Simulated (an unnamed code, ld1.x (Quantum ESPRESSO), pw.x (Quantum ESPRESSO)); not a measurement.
## Equation-of-state test of one TM potential (Os (Z = 76))

ld1.x (Quantum ESPRESSO) 7.5 input, shortened:

```
&input
   title='Os', zed=76., rel=1, dft='PBE', iswitch=3,
   config='[Xe] 4f14 5d6 6s2 6p0'
 /
 &inputp
   pseudotype=2, tm=.true., lloc=0,
   nlcc=.false.
 /
3
6P  2  1   0.00   0.00  2.80  2.80  0.0
5D  3  2   6.00   0.00  1.90  1.90  0.0
6S  1  0   2.00   0.00  2.25  2.25  0.0
 &test
   configts(1)='5d6 6s2 6p0'
 /
```

Atomic tests: cutoffs needed: 35 Ry and 45 Ry (the cutoffs (Ry, on a coarse ladder) from which the occupation-weighted sum of valence levels, in a spherical-Bessel basis at the reference potential, stays within 10 and 1 mRy of its value at 400 Ry); ghost test: no extra level below or beside the all-electron valence levels (p, d, s, f tested) (spherical-Bessel basis up to 400 Ry, 20 bohr box); largest excitation error: -65 meV (all-electron minus pseudo) for 5d5 6s2 6p1, out of 7 test configurations.

Crystal test: bcc Os in pw.x 7.5, no spin, 15³ k-points, Fermi–Dirac smearing 0.01 Ry, cutoffs 55/220 Ry. The reference is all-electron LAPW (unnamed code) with the same functional, mesh and smearing; V0 and B0 come from Birch–Murnaghan fits to the pressures at five volumes. Errors are pseudo minus all-electron; Δ is the rms difference of the E(V) curves that follow from these fits, minima aligned, over ±6 % about the mean V0. Mesh and smearing are coarse, so the numbers serve the comparison and aren't converged zero-temperature values; the lattice is a test structure that the element need not adopt.

All-electron: a0 = 3.093 Å (V0 = 14.79 Å³/atom), B0 = 347.4 GPa.

Q: How far does the potential miss the all-electron equation of state?

A: mean pressure error (GPa): +15.61; a0 (Å): 3.136; a0 error (%): +1.39; B0 error (%): -2.8; Δ (meV/atom): 47.0. The largest radius (2.80 bohr) exceeds half the bond length (2.53 bohr), so the spheres overlap, which is one possible source of error among others. This is a poor potential for the solid.

| V (Å³/atom) | P all-electron (GPa) | P pseudo (GPa) |
| --- | --- | --- |
| 14.054 | 20.14 | 39.12 |
| 14.424 | 9.33 | 26.43 |
| 14.794 | -0.02 | 15.41 |
| 15.164 | -8.10 | 5.83 |
| 15.534 | -15.08 | -2.48 |

Q: At the middle volume, how do free energy and pressure move when the wave cutoff is lowered (ecutrho kept at four times it)?

A:

| cutoff (Ry) | shift of F (meV/atom) | shift of P (GPa) |
| --- | --- | --- |
| 25 | +2083.1 | -98.00 |
| 33 | +174.2 | -13.98 |
| 44 | +2.0 | -0.06 |

The run at the middle volume (120 k-points, 7 iterations) took about 9.1 s on one core of a shared host (Neoverse-V1, 32 threads, 247 GiB, load 39).
